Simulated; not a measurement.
Input

```yaml
crystal:
  lattice:
    - [0.0, 1.7124646296, 1.7124646296]
    - [1.7124646296, 0.0, 1.7124646296]
    - [1.7124646296, 1.7124646296, 0.0]
  atoms:
    - { symbol: Ni, position: [0.0, 0.0, 0.0], spin: 0.607 }
hamiltonian:
  xc: lda
  pseudopotentials:
    kind: paw
    paw:
      Ni: "pseudopotentials/Ni.paw"
basis:
  ecutwfc: 600
  fft_grid_basis: typed
kpoints:
  mp_grid: { grid: [16, 16, 16], shift: [0, 0, 0] }
magnetization:
  spin_polarized: true
scf:
  occupations: { method: fermi_dirac, width: 0.05 }
  lower_state_search: "off"
output:
  stress: true
  write_density: true
  write_potential: true
  elf: true
  volumetric_format: npy
```

and its output:

```
Warning: the record states the generating functional pbe (its physics header spells it `PBE`), which answers neither for hamiltonian.xc's functional nor for the lda family's — results may be inconsistent (PPs are generated against a specific XC)
Engine: dft, aarch64-unknown-linux-gnu
Pseudopotentials: kind: paw
Pseudopotential: Ni, paw, valence charge 18, recommended cutoff 420 eV (normal) 
Functional definition: SPW92
  exchange = slater_x
  correlation = pw_c
Crystal: 1 atoms, lattice volume = 10.044 Å³
Basis set: ecut = 600 eV, 331 PW (Γ)
Bands: 14, of which v1, the nominal top of the filled ones, is band 9 counted from 1 (8 counted from 0)
Symmetry: 48 space group operations
Space group: Fm-3m (ITA 225), of the structure as read, at distance tolerance 2.2e-5 Å
Magnetic group: BNS 225.116 (UNI 1618), of the structure as read, at distance tolerance 2.2e-5 Å
k-points: 145 of 4096
Non-local potential: Ni, projectors of the file, l = 0: 3, l = 1: 2, l = 2: 3, l = 3: 1
PAW form: soft (Blöchl's): semilocal exchange-correlation on the pseudo side does not see the compensation charge
PAW frozen core: Ni, regenerated for the run's functional, and the local potential with it (the file was generated under x = pbe(κ = 0.804, μ = 0.2195149727645171), c = pbe(β = 0.06672455060314922))
PAW one-centre angular grid: Ni, 590 points (default); XC on 64 Gauss nodes
Initial density: superposition of atomic densities (chi_scale 0.1, normalization cell)
Starting moments: Σ|m| = 0.607 μB on 1 of 1 site
Initial wavefunctions: pseudopotential atomic-orbital guess
Functional: x = slater, c = lda
iter 1 solved again at ethr=9.18e-5 eV; its pass at ethr=3.10e-3 eV (dr2=1.65e-2 eV) is discarded
SCF iter   1: F=—  HF=-5773.385827 eV  |F-HF|=—  |Δ(HF+E_count)|=         —  Δρ=2.49e-2 (↑8.29e-3 ↓2.49e-2)  dr2=1.68e-2  dr2_m=1.87e-2  M=0.571 μB ∫|m|=0.592 μB  β_m=1.00  ethr=9.18e-5  ⟨swp⟩=1.1  Hψ=27878  notcnv=0
SCF iter   2: F=—  HF=-5773.379115 eV  |F-HF|=—  |Δ(HF+E_count)|=   6.71e-3  Δρ=1.12e-2 (↑1.12e-2 ↓7.43e-3)  dr2=1.09e-2  dr2_m=8.49e-4  M=0.569 μB ∫|m|=0.610 μB  β_m=1.00  ethr=9.18e-5  ⟨swp⟩=2.4  Hψ=7899  notcnv=0
SCF iter   3: F=—  HF=-5773.381406 eV  |F-HF|=—  |Δ(HF+E_count)|=   2.29e-3  Δρ=6.58e-3 (↑6.58e-3 ↓5.33e-3)  dr2=3.01e-3  dr2_m=1.90e-4  M=0.571 μB ∫|m|=0.618 μB  β_m=1.00  ethr=6.08e-5  ⟨swp⟩=2.5  Hψ=6542  notcnv=0
SCF iter   4: F=—  HF=-5773.384900 eV  |F-HF|=—  |Δ(HF+E_count)|=   3.49e-3  Δρ=2.50e-3 (↑2.50e-3 ↓1.59e-3)  dr2=8.83e-4  dr2_m=2.71e-5  M=0.571 μB ∫|m|=0.621 μB  β_m=1.00  ethr=1.67e-5  ⟨swp⟩=2.3  Hψ=8313  notcnv=0
SCF iter   5: F=—  HF=-5773.386599 eV  |F-HF|=—  |Δ(HF+E_count)|=   1.70e-3  Δρ=1.75e-3 (↑1.75e-3 ↓6.79e-4)  dr2=3.10e-4  dr2_m=2.87e-5  M=0.572 μB ∫|m|=0.624 μB  β_m=1.00  ethr=4.91e-6  ⟨swp⟩=1.0  Hψ=4100  notcnv=0
SCF iter   6: F=—  HF=-5773.387532 eV  |F-HF|=—  |Δ(HF+E_count)|=   9.33e-4  Δρ=9.78e-4 (↑9.78e-4 ↓2.19e-4)  dr2=6.76e-5  dr2_m=1.54e-5  M=0.573 μB ∫|m|=0.626 μB  β_m=1.00  ethr=1.72e-6  ⟨swp⟩=1.0  Hψ=4100  notcnv=0
SCF iter   7: F=—  HF=-5773.388063 eV  |F-HF|=—  |Δ(HF+E_count)|=   5.31e-4  Δρ=6.71e-4 (↑6.71e-4 ↓1.46e-4)  dr2=2.76e-5  dr2_m=8.57e-6  M=0.574 μB ∫|m|=0.628 μB  β_m=1.00  ethr=3.76e-7  ⟨swp⟩=1.7  Hψ=4326  notcnv=0
SCF iter   8: F=—  HF=-5773.388364 eV  |F-HF|=—  |Δ(HF+E_count)|=   3.01e-4  Δρ=5.15e-4 (↑5.15e-4 ↓7.97e-5)  dr2=1.65e-5  dr2_m=5.13e-6  M=0.575 μB ∫|m|=0.629 μB  β_m=1.00  ethr=1.53e-7  ⟨swp⟩=1.5  Hψ=4570  notcnv=0
SCF iter   9: F=—  HF=-5773.388534 eV  |F-HF|=—  |Δ(HF+E_count)|=   1.70e-4  Δρ=2.47e-4 (↑2.47e-4 ↓1.22e-4)  dr2=8.57e-7  dr2_m=3.13e-6  M=0.575 μB ∫|m|=0.631 μB  β_m=0.30  ethr=9.15e-8  ⟨swp⟩=1.8  Hψ=4996  notcnv=0
Mixer restart at iter 9: flushing history
spin-set hold released at iteration 9 (site moments contracting): the magnetisation degrees of freedom join the quasi-Newton model from the next iteration; the mixer history was flushed
SCF iter  10: F=—  HF=-5773.388644 eV  |F-HF|=—  |Δ(HF+E_count)|=   1.10e-4  Δρ=2.64e-4 (↑2.64e-4 ↓2.50e-4)  dr2=1.66e-8  dr2_m=6.07e-6  M=0.575 μB ∫|m|=0.631 μB  β_m=0.65  ethr=5.56e-10  ⟨swp⟩=8.1  Hψ=28957  notcnv=0
SCF iter  11: F=—  HF=-5773.388766 eV  |F-HF|=—  |Δ(HF+E_count)|=   1.21e-4  Δρ=4.70e-4 (↑4.70e-4 ↓8.59e-5)  dr2=1.53e-5  dr2_m=3.82e-6  M=0.576 μB ∫|m|=0.634 μB  β_m=0.65  ethr=9.24e-11  ⟨swp⟩=11.7  Hψ=36355  notcnv=0
SCF iter  12: F=—  HF=-5773.388766 eV  |F-HF|=—  |Δ(HF+E_count)|=   8.91e-7  Δρ=4.43e-4 (↑1.42e-4 ↓4.43e-4)  dr2=1.79e-5  dr2_m=2.16e-6  M=0.577 μB ∫|m|=0.634 μB  β_m=0.56  ethr=9.24e-11  ⟨swp⟩=3.8  Hψ=10785  notcnv=0
iter 13 did not close the SCF: its close was put off for a magnetic moment that had not settled (scf_convergence_deferred on its scf_iter line)
SCF iter  13: F=-5773.388763 eV  HF=-5773.388763 eV  |F-HF|=1.48e-9  |Δ(HF+E_count)|=   3.47e-6  Δρ=1.98e-5 (↑7.28e-6 ↓1.98e-5)  dr2=6.28e-9  dr2_m=1.57e-8  M=0.577 μB ∫|m|=0.634 μB  β_m=0.78  ethr=9.24e-11  ⟨swp⟩=6.8  Hψ=30756  notcnv=0
SCF iter  14: F=-5773.388763 eV  HF=-5773.388763 eV  |F-HF|=4.09e-11  |Δ(HF+E_count)|=   7.95e-9  Δρ=3.38e-6 (↑3.12e-6 ↓3.38e-6)  dr2=4.97e-10  dr2_m=5.98e-10  M=0.577 μB ∫|m|=0.634 μB  ethr=3.49e-11  ⟨swp⟩=5.7  Hψ=21899  notcnv=0
SCF 1 converged in 14 iterations: F = -5773.388763 eV  dr2 = 4.97e-10
SCF converged after 14 iterations
Magnetization: 0.5767 μB (9.2883 up, 8.7117 down)
Absolute magnetization: 0.6351 μB (∫|ρ↑−ρ↓|, with the PAW one-centre terms)
Spin contamination: 0.0034 ħ² per cell (⟨S²⟩ above its minimum at these occupations)
Per-site moments (μB) at R_I (Å): [(0.6023149331370199, 0.9989886655091222)]
Free energy (F): -5773.388763 eV
Harris-Foulkes:  -5773.388763 eV  (|F-HF|=4.09e-11)
Internal energy: -5773.376011 eV  (E = F + TS)
E sigma→0 (E₀):  -5773.382387 eV
Entropy (-TS):   -0.012752 eV (-12.752 meV/atom)
Fermi energy:    19.608490 eV
--- Per-component energies (eV) ---
  E_band       = -257.363725
  E_kinetic    = 284.722588
  E_local      = -3305.867767  (includes V_loc(G=0)·N_el)
  E_nonlocal   = 637.290408
  E_hartree    = 1380.170956
  E_xc         = -85.473838
  E_vxc        = -110.664633  (∫ρ·V_xc dr)
  E_paw        = -1561.871907  (= ΣΔE_a)
  E_vpaw       = -523.184841  (= ΣTr[D̂ρ^β])
  E_aug_tail   = 0.000111  (compensation charges beyond the density's cutoff)
  E_ewald      = -3122.780682
  E_core_change = 0.434120  (= ΣΔE_core)
  E_smearing   = -0.012752  (= −TS)
  E_closure    = -0.000000  (closes the sum)
  Σ components = -5773.388763   (vs F -5773.388763, Δ=0.00e0)
--- Stress (GPa, compression-positive) ---
       -0.470912      -0.000000       0.000000
       -0.000000      -0.470912      -0.000000
        0.000000      -0.000000      -0.470912
  P = ⅓ Tr σ = -0.4709 GPa (-4.709 kbar)
--- Band table (eV; the first three rows and the last of 290) ---
  k-point 0 ↑: bands = ["-83.3027", "-43.9396", "-43.9396", "-43.9396", "9.9254", "17.0100", "17.0100", "17.0100", "18.3160", "18.3160", "43.8194", "48.2634", "48.2634", "48.2634"]
  k-point 1 ↑: bands = ["-83.3008", "-43.9512", "-43.9412", "-43.9412", "10.0879", "16.9638", "17.0491", "17.0491", "18.2990", "18.2990", "43.3798", "46.3736", "47.8936", "47.8936"]
  k-point 2 ↑: bands = ["-83.2953", "-43.9841", "-43.9459", "-43.9459", "10.5654", "16.8424", "17.1470", "17.1470", "18.2669", "18.2669", "41.1943", "45.0756", "47.2249", "47.2249"]
  k-point 144 ↓: bands = ["-82.5020", "-43.4315", "-43.4315", "-43.3449", "15.8032", "16.7678", "16.7678", "18.7754", "19.9955", "27.9841", "27.9841", "30.3755", "31.6006", "51.1011"]
```

Command:

```sh
dft run input.yaml --threads 2 --pin off --max-ram 5120MiB --backend cpu --events-out ev --progress --plain --runs-dir out
```

On 2 threads of Arm Neoverse V2 (shared host) this took about 3.6 s of wall time and 6.9 s of CPU time, with 0.29 GiB at the peak.
